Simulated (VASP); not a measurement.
# Ni2Ge (P6_3/mmc) in VASP: relaxation of cell and atoms with PBE

Aim: the relaxation of cell and atoms of Ni2Ge with PBE.

All numbers are computed with VASP 6.6.1; they aren't measurements. Logs are shortened: lines on timing, memory, paths and dates and some standing lists are left out, and cuts for length are marked.

## (1) The structure

The structure is hexagonal, space group P6_3/mmc (No. 194). The conventional cell has a = 4.000 Å, b = 4.000 Å, c = 5.300 Å, α = 90.00°, β = 90.00°, γ = 120.00°. Ni (site symmetry -3m) is surrounded by 8 Ni at 2.65 to 2.66 Å and 6 Ge at 2.66 Å. Ni (site symmetry -6m2) has 5 Ge at 2.31 to 2.65 Å as nearest neighbours. Around Ge (site symmetry -6m2) lie 5 Ni at 2.31 to 2.65 Å.

The cell was built by a generator and needn't be a form met in nature.

## (2) Relaxation of cell and atoms, PBE, collinear spin, ferromagnetic start

File INCAR:

```
PREC = Normal
ENCUT = 520
EDIFF = 1E-4
ISMEAR = 0
SIGMA = 0.15
LREAL = False
LASPH = True
NELM = 60
ALGO = Fast
ISIF = 3
LWAVE = False
LCHARG = False
ISPIN = 2
MAGMOM = 1 1 1 1 0 0
LORBIT = 11
LMAXMIX = 4
GGA = PE
IBRION = 2
NSW = 24
EDIFFG = -0.08
```

File KPOINTS:

```
Automatic mesh
0
Gamma
  5 5 3
```

File POSCAR:

```
Ni2Ge
1.0
    4.0000000000      0.0000000000      0.0000000000
   -2.0000000000      3.4641016200      0.0000000000
    0.0000000000      0.0000000000      5.3000000000
Ni Ge
4 2
Direct
    0.0000000000      0.0000000000      0.5000000000
    0.0000000000      0.0000000000      0.0000000000
    0.3333333300      0.6666666700      0.7500000000
    0.6666666700      0.3333333300      0.2500000000
    0.6666666700      0.3333333300      0.7500000000
    0.3333333300      0.6666666700      0.2500000000
```

Potentials or basis: VASP PAW PBE potentials, release 64 (Ni, Ge_d).

Launch:

```
$ cat potpaw_PBE.64/Ni/POTCAR potpaw_PBE.64/Ge_d/POTCAR > POTCAR
$ mpirun -np 1 vasp_std > vasp.out
```

OUTCAR:

```text
PREC = Normal
   ENCUT = 520
   EDIFF = 1E-4
   ISMEAR = 0
   LREAL = False
   LASPH = True
   NELM = 60
   ISIF = 3
   ISPIN = 2
   LORBIT = 11
   GGA = PE
   IBRION = 2
   NSW = 24
   EDIFFG = -0.08

 ion  position               nearest neighbor table
   1  0.000  0.000  0.500-   2 2.65   2 2.65   4 2.66   5 2.66   6 2.66   3 2.66   4 2.66   5 2.66
                             3 2.66   6 2.66   4 2.66   5 2.66   3 2.66   6 2.66
   2  0.000  0.000  0.000-   1 2.65   1 2.65   4 2.66   5 2.66   6 2.66   3 2.66   4 2.66   5 2.66
                             3 2.66   6 2.66   4 2.66   5 2.66   3 2.66   6 2.66
   3  0.333  0.667  0.750-   5 2.31   5 2.31   5 2.31   6 2.65   6 2.65   1 2.66   2 2.66   2 2.66
                             1 2.66   2 2.66   1 2.66
   4  0.667  0.333  0.250-   6 2.31   6 2.31   6 2.31   5 2.65   5 2.65   1 2.66   2 2.66   1 2.66
                             2 2.66   1 2.66   2 2.66
   5  0.667  0.333  0.750-   3 2.31   3 2.31   3 2.31   4 2.65   4 2.65   1 2.66   2 2.66   1 2.66
                             2 2.66   1 2.66   2 2.66
   6  0.333  0.667  0.250-   4 2.31   4 2.31   4 2.31   3 2.65   3 2.65   1 2.66   2 2.66   2 2.66
                             1 2.66   2 2.66   1 2.66

  LATTYP: Found a hexagonal cell.
 ALAT       =     4.0000000000
 C/A-ratio  =     1.3250000000

  Lattice vectors:

 A1 = (   4.0000000000,   0.0000000000,   0.0000000000)
 A2 = (  -2.0000000000,   3.4641016200,   0.0000000000)
 A3 = (   0.0000000000,   0.0000000000,   5.3000000000)

Analysis of symmetry for initial positions (statically):
=====================================================================
 Subroutine PRICEL returns:
 Original cell was already a primitive cell.

 Routine SETGRP: Setting up the symmetry group for a
 hexagonal supercell.

 Subroutine GETGRP returns: Found 24 space group operations
 (whereof 12 operations were pure point group operations)
 out of a pool of 24 trial point group operations.

The static configuration has the point symmetry D_3d.
 The point group associated with its full space group is D_6h.

Analysis of symmetry for dynamics (positions and initial velocities):
=====================================================================
 Subroutine PRICEL returns:
 Original cell was already a primitive cell.

 Routine SETGRP: Setting up the symmetry group for a
 hexagonal supercell.

 Subroutine GETGRP returns: Found 24 space group operations
 (whereof 12 operations were pure point group operations)
 out of a pool of 24 trial point group operations.

The dynamic configuration has the point symmetry D_3d.
 The point group associated with its full space group is D_6h.

Analysis of structural, dynamic, and magnetic symmetry:
=====================================================================
 Subroutine PRICEL returns:
 Original cell was already a primitive cell.

 Routine SETGRP: Setting up the symmetry group for a
 hexagonal supercell.

 Subroutine GETGRP returns: Found 24 space group operations
 (whereof 12 operations were pure point group operations)
 out of a pool of 24 trial point group operations.

The overall configuration has the point symmetry D_3d.
 The point group associated with its full space group is D_6h.

 Subroutine INISYM returns: Found 24 space group operations
 (whereof 12 operations are pure point group operations),
 and found     1 'primitive' translations

----------------------------------------------------------------------------------------

                                     Primitive cell

  volume of cell :      73.4390

  direct lattice vectors                    reciprocal lattice vectors
     4.000000000  0.000000000  0.000000000     0.250000000  0.144337567  0.000000000
    -2.000000000  3.464101620  0.000000000     0.000000000  0.288675134  0.000000000
     0.000000000  0.000000000  5.300000000     0.000000000  0.000000000  0.188679245

  length of vectors
     4.000000000  4.000000004  5.300000000     0.288675134  0.288675134  0.188679245

  position of ions in fractional coordinates (direct lattice)
     0.000000000  0.000000000  0.500000000
     0.000000000  0.000000000  0.000000000
     0.333333330  0.666666670  0.750000000
     0.666666670  0.333333330  0.250000000
     0.666666670  0.333333330  0.750000000
     0.333333330  0.666666670  0.250000000

  ion indices of the primitive-cell ions
[... 38 lines left out ...]
  0.400000  0.000000  0.000000      6.000000
  0.200000  0.200000  0.000000      6.000000
  0.400000  0.200000  0.000000      6.000000
  0.000000  0.000000  0.333333      2.000000
  0.200000  0.000000  0.333333     12.000000
  0.400000  0.000000  0.333333     12.000000
  0.200000  0.200000  0.333333     12.000000
  0.400000  0.200000  0.333333     12.000000
   k-points           NKPTS =     10   k-points in BZ     NKDIM =     10   number of bands    NBANDS=     42
   number of dos      NEDOS =    301   number of ions     NIONS =      6
   total plane-waves  NPLWV =  17280
   dimension x,y,z NGX =    24 NGY =   24 NGZ =   30
   dimension x,y,z NGXF=    48 NGYF=   48 NGZF=   60
   ions per type =               4   2
   NGX,Y,Z   is equivalent  to a cutoff of   9.97,  9.97,  9.41 a.u.
   NGXF,Y,Z  is equivalent  to a cutoff of  19.95, 19.95, 18.82 a.u.
 SYSTEM =  unknown system
   PREC   = normal    normal or accurate (medium, high low for compatibility)
   ISTART =      0    job   : 0-new  1-cont  2-samecut
   ICHARG =      2    charge: 1-file 2-atom 10-const
   ISPIN  =      2    spin polarized calculation?
   LNONCOLLINEAR =      F non collinear calculations
   LSORBIT =      F    spin-orbit coupling
   LASPH  =      T    aspherical Exc in radial PAW
   ENCUT  =  520.0 eV  38.22 Ry    6.18 a.u.   7.44  7.44  9.85*2*pi/ulx,y,z
   NELM   =     60;   NELMIN=  2; NELMDL= -5     # of ELM steps
   EDIFF  = 0.1E-03   stopping-criterion for ELM
   LREAL  =      F    real-space projection
   EDIFFG = -.8E-01   stopping-criterion for IOM
   NSW    =     24    number of steps for IOM
   IBRION =      2    ionic relax: 0-MD 1-quasi-New 2-CG
   NFREE  =      1    steps in history (QN), initial steepest desc. (CG)
   ISIF   =      3    stress and relaxation
   ISYM   =      2    0-nonsym 1-usesym 2-fastsym
   POTIM  = 0.5000    time-step for ionic-motion
   TEBEG  =    0.0;   TEEND  =   0.0 temperature during run
   PSTRESS=    0.0 pullay stress
   NELECT =      68.0000    total number of electrons
   NUPDOWN=      -1.0000    fix difference up-down
   EMIN   =  10.00;   EMAX   =-10.00  energy-range for DOS
   EFERMI =   0.00;   METHOD = LEGACY
   ISMEAR =     0;   SIGMA  =   0.15  broadening in eV -4-tet -1-fermi 0-gaus
   EFERMI_NEDOS =   21; number of points for ismear=-14 and -15
   IALGO  =     68    algorithm
   IMIX   =      4    mixing-type and parameters
     AMIX     =   0.40;   BMIX     =  1.00
     AMIX_MAG =   1.60;   BMIX_MAG =  1.00
  volume/ion in A,a.u.               =      12.24        82.60
  Fermi-wavevector in a.u.,A,eV,Ry     =   1.595643  3.015327 34.641460  2.546076
  Thomas-Fermi vector in A             =   2.693529
   LORBIT       =     11    0 simple, 1 ext, 2 COOP (PROOUT), +10 PAW based schemes
   GGA     = PE    functional components
   LHFCALC =     F    Hartree Fock is set to
   AEXX    =    0.0000 exact exchange contribution
   IVDW    =     0    specifies the selected vdW correction
   LEPSILON=     F    determine dielectric tensor
   LRPA    =     F    only Hartree local field effects (RPA)
 conjugate gradient relaxation of ions
 spin polarized calculation
 RMM-DIIS sequential band-by-band and
 Gauss-broadening in eV      SIGMA  =   0.15
  energy-cutoff  :      520.00
  volume of cell :       73.44
 maximum number of plane-waves:      1999
   NGX = 15   NGY = 15   NGZ = 19

--------------------------------------- Ionic step        1  -------------------------------------------

 number of electron      67.9999966 magnetization      -0.0078531

 number of electron      67.9999966 magnetization       0.0026584

 Free energy of the ion-electron system (eV)
  ---------------------------------------------------
  ext. energy  EPLUGINS =         0.00000000
  ---------------------------------------------------
  free energy    TOTEN  =       -32.55392211 eV

  energy without entropy =      -32.52330212  energy(sigma->0) =      -32.53861212

------------------------ aborting loop because EDIFF is reached ----------------------------------------

  FORCE on cell =-STRESS in cart. coord.  units (eV):
  Direction    XX          YY          ZZ          XY          YZ          ZX
  --------------------------------------------------------------------------------------
  -------------------------------------------------------------------------------------
  Total       -0.2051099     -0.2051099     -3.4765534      0.0000000      0.0000000      0.0000000
  in kB       -4.4747706     -4.4747706    -75.8460554      0.0000000      0.0000000      0.0000000
  external PRESSURE =     -28.2651989 kB  Pullay stress =       0.0000000 kB
[... 71 lines left out ...]
 number of electron      67.9999800 magnetization       0.0000038

 number of electron      67.9999801 magnetization      -0.0000041

 E-fermi :  10.0280     XC(G=0): -13.1214

 val. band max:       10.0063996406   @ k =   0.2000   0.0000   0.0000
 cond. band min:      10.0463673902   @ k =   0.0000   0.0000   0.0000
 fundamental gap:      0.0399677495
 Fermi energy:        10.0279782063

 spin component 1

 k-point     1 :       0.0000    0.0000    0.0000
  band No.  band energies     occupation
      1     -14.9260      1.00000
      2     -14.9184      1.00000
      3     -14.8971      1.00000
      4     -14.8971      1.00000
      5     -14.8696      1.00000
      6     -14.8696      1.00000
[... 1017 lines left out ...]
 number of electron      67.9999821 magnetization       0.0000004

 number of electron      67.9999821 magnetization      -0.0000019

 Free energy of the ion-electron system (eV)
  ---------------------------------------------------
  ext. energy  EPLUGINS =         0.00000000
  ---------------------------------------------------
  free energy    TOTEN  =       -32.61888171 eV

  energy without entropy =      -32.58579630  energy(sigma->0) =      -32.60233901

 E-fermi :   9.9062     XC(G=0): -13.0733

 val. band max:        9.8531148201   @ k =   0.2000   0.0000   0.0000
 cond. band min:       9.9781608759   @ k =   0.0000   0.0000   0.0000
 fundamental gap:      0.1250460558
 Fermi energy:         9.9061760889

 spin component 1

 k-point     1 :       0.0000    0.0000    0.0000
  band No.  band energies     occupation
      1     -15.0428      1.00000
      2     -15.0345      1.00000
      3     -15.0138      1.00000
      4     -15.0138      1.00000
      5     -14.9861      1.00000
      6     -14.9861      1.00000
[... 925 lines left out ...]
  FREE ENERGIE OF THE ION-ELECTRON SYSTEM (eV)
  ---------------------------------------------------
  free  energy   TOTEN  =       -32.6188817140 eV

  energy  without entropy=      -32.5857962970  energy(sigma->0) =      -32.60233901

 reached required accuracy - stopping structural energy minimisation

 total charge

# of ion       s       p       d       tot
------------------------------------------
    1        0.390   0.444   8.434   9.268
    2        0.390   0.444   8.434   9.268
    3        0.465   0.517   8.495   9.477
    4        0.465   0.517   8.495   9.477
    5        1.082   1.236  10.113  12.432
    6        1.082   1.236  10.113  12.432
--------------------------------------------------
tot          3.876   4.394  54.083  62.353

 magnetization (x)

# of ion       s       p       d       tot
------------------------------------------
    1       -0.000  -0.000  -0.000  -0.000
    2       -0.000  -0.000  -0.000  -0.000
    3        0.000  -0.000   0.000   0.000
    4        0.000  -0.000   0.000   0.000
    5       -0.000   0.000  -0.000  -0.000
    6       -0.000   0.000  -0.000  -0.000
--------------------------------------------------
tot         -0.000   0.000  -0.000  -0.000
```

It took 3.3 min on 1 thread of Intel Xeon Platinum 8259CL at 2.50GHz (Skylake/Cascade Lake), shared host; peak memory 0.19 GiB.

Results:

```yaml
Free_energy: -32.6189 eV
Relaxed_volume: 11.95 Å³/atom
Relaxed_cell: a = 4.029 Å, b = 4.029 Å, c = 5.102 Å, α = 90.00°, β = 90.00°, γ = 120.00°
Space_group_after_relaxing_to_0.05_Å: P6_3/mmc (No. 194)
Energy_gained_by_relaxing: 10.8 meV/atom
Ionic_steps: 6
Pressure_after_relaxing: 0.2 GPa
Band_gap_on_the_k_mesh: none (metal or under the smearing width)
Net_moment: 0.00 μB per cell
Valence_electrons_inside_the_program's_atomic_spheres: Ni 9.27, 9.48; Ge 12.43
```

Stress tensor (GPa, compression positive):
```
0.08 0.00 0.00
0.00 0.08 0.00
0.00 0.00 0.58
```

The path:
```tsv
step	energy change (eV)	largest force (eV/Å)	pressure (GPa)	volume (Å³)
1	0.0000	0.0000	-2.83	73.44
2	-0.0528	0.0000	1.78	71.15
3	-0.0529	0.0000	2.08	71.09
4	-0.0634	0.0000	-0.58	71.87
5	-0.0650	0.0000	1.07	71.65
6	-0.0650	0.0000	0.25	71.71
```

Final structure:
```
Ni Ge
1.0
     4.02852    0.00000    0.00000
    -2.01426    3.48880    0.00000
     0.00000    0.00000    5.10189
Ni Ge
4 2
Direct
  0.00000 0.00000 0.50000
  0.00000 0.00000 0.00000
  0.33333 0.66667 0.75000
  0.66667 0.33333 0.25000
  0.66667 0.33333 0.75000
  0.33333 0.66667 0.25000
```

Caveat: the k mesh is coarse (spacing up to 0.40 Å⁻¹), so the values aren't converged; the relaxation stopped at a loose force limit of 0.08 eV/Å, so its end isn't a converged minimum.
